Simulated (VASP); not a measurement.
**A VASP 6.6.1 single-point calculation on CsI**

INCAR

```
LREAL = .FALSE.
NELM = 120
IBRION = -1
ISMEAR = 0
EDIFF = 1E-7
NSW = 0
MAGMOM = -3 3
ISPIN = 2
ISIF = 2
ENCUT = 200
LASPH = .TRUE.
SIGMA = 0.01
LWAVE = .FALSE.
PREC = Accurate
NBANDS = 15
LCHARG = .FALSE.
GGA = RE
```

KPOINTS

```
KPOINTS created by Atomic Simulation Environment
0
Gamma
6 6 6
0 0 0
```

POSCAR

```
Cs I
 1.0000000000000000
     4.6081396953655354    0.0000000000000000   -0.0000000000000000
     0.0000000000000000    4.6081396953655354   -0.0000000000000000
    -0.0000000000000000   -0.0000000000000000    4.6081396953655354
 Cs  I
   1   1
Cartesian
  0.0000000000000000  0.0000000000000000 -0.0000000000000000
  2.3040698476827677  2.3040698476827677  2.3040698476827677
```

The recommended PBE PAW datasets give the neutral cell 16 valence electrons.

Command

```
mpirun -np 1 vasp_std
```

How does this run end, and what does it give?

It converged. Results: pressure 1.1 GPa; magnetic moment of the cell 0.00 μB.

OSZICAR

```
N       E                     dE             d eps       ncg     rms          rms(c)
DAV:   1     0.558966190261E+02    0.55897E+02   -0.35391E+03  1200   0.425E+02
DAV:   2     0.108010845721E+01   -0.54817E+02   -0.52192E+02  1667   0.107E+02
DAV:   3    -0.258300407020E+01   -0.36631E+01   -0.36586E+01  1515   0.302E+01
DAV:   4    -0.261930502900E+01   -0.36301E-01   -0.36299E-01  1529   0.372E+00
DAV:   5    -0.261977803698E+01   -0.47301E-03   -0.47300E-03  1515   0.368E-01    0.102E+01
DAV:   6    -0.479031218507E+01   -0.21705E+01   -0.12724E+00  1368   0.716E+00    0.325E+00
DAV:   7    -0.502176809665E+01   -0.23146E+00   -0.47268E-01  1305   0.378E+00    0.183E+00
DAV:   8    -0.502326082618E+01   -0.14927E-02   -0.20817E-02  1487   0.758E-01    0.107E+00
DAV:   9    -0.502860814518E+01   -0.53473E-02   -0.17999E-02  1452   0.720E-01    0.370E-01
DAV:  10    -0.503151188668E+01   -0.29037E-02   -0.40397E-03  1326   0.357E-01    0.147E-01
DAV:  11    -0.503207731700E+01   -0.56543E-03   -0.39237E-04  1445   0.122E-01    0.579E-02
DAV:  12    -0.503230815083E+01   -0.23083E-03   -0.16577E-04  1361   0.784E-02    0.426E-02
DAV:  13    -0.503239076279E+01   -0.82612E-04   -0.10908E-04  1361   0.619E-02    0.953E-03
DAV:  14    -0.503240231259E+01   -0.11550E-04   -0.13427E-05  1445   0.221E-02    0.344E-03
DAV:  15    -0.503240285798E+01   -0.54539E-06   -0.55160E-07  1515   0.422E-03    0.145E-03
DAV:  16    -0.503240310687E+01   -0.24889E-06   -0.34777E-07  1314   0.360E-03    0.397E-04
DAV:  17    -0.503240315759E+01   -0.50721E-07   -0.37302E-08  1139   0.128E-03
   1 F= -.50324032E+01 E0= -.50324032E+01  d E =-.663243E-14  mag=     0.0000
```

On sound settings PBEsol gives a gap of 3.62 eV on its mesh and a pressure of -0.7 GPa for the intended cell.

The VASP run behind this (2 atoms in its input) needed 12 s of wall time on one MPI rank of Intel Xeon Platinum 8488C. The host was shared with other jobs, which can slow a run.
